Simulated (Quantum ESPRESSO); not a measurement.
The system is GePd.

```xyz
2
Lattice="3.1717 0.0000 0.0000 0.0000 3.1717 0.0000 0.0000 0.0000 3.1717" Properties=species:S:1:pos:R:3 pbc="T T T"
Ge    0.0000    0.0000    0.0000
Pd    1.5858    1.5858    1.5858
```

The cell was built by a generator and needn't be a form met in nature.

* Program: Quantum ESPRESSO 7.5
* Task: single point
* Functional: PBE
* Potentials or basis: SSSP 1.3 efficiency PBE
* Cutoff: 816 eV
* Density cutoff: 5987 eV
* k mesh: 8 × 8 × 8
* Occupations: fermi-dirac, width 0.05 eV
* Spin: no spin polarisation

On this cell: pressure 0.1 GPa; largest force zero by symmetry; band gap on the k mesh none (metal or under the smearing width).

The same run follows on a disturbed copy (atoms moved at random, drawn with an rms of 0.05 Å):

```
CELL_PARAMETERS angstrom
3.17167 0.00000 0.00000
0.00000 3.17167 0.00000
0.00000 0.00000 3.17167
ATOMIC_POSITIONS crystal
Ge 0.98939 0.02770 0.00243
Pd 0.49888 0.51107 0.49862
```

Task: What does the disturbed cell give?

Result: The energy (extrapolated to zero smearing) moves by +1.8 meV/atom; pressure 0.3 GPa; largest force 0.114 eV/Å; band gap on the k mesh none (metal or under the smearing width).

Forces in eV/Å, atoms in the order of the input:
```
Ge   0.056 -0.096 -0.022
Pd  -0.056  0.096  0.022
```

Stress tensor (GPa, compression positive):
```
 0.27 -0.11 -0.03
-0.11  0.24  0.04
-0.03  0.04  0.28
```

Timing: of two timed runs behind this (PBE single point; inputs of 2 atoms), the shorter took 24 s of wall time and the longer 2.5 min, on one thread of Arm Neoverse V1. Launch command: `OMP_NUM_THREADS=1 pw.x -in pw.in > pw.out`. The hosts were shared, so the times are rough.
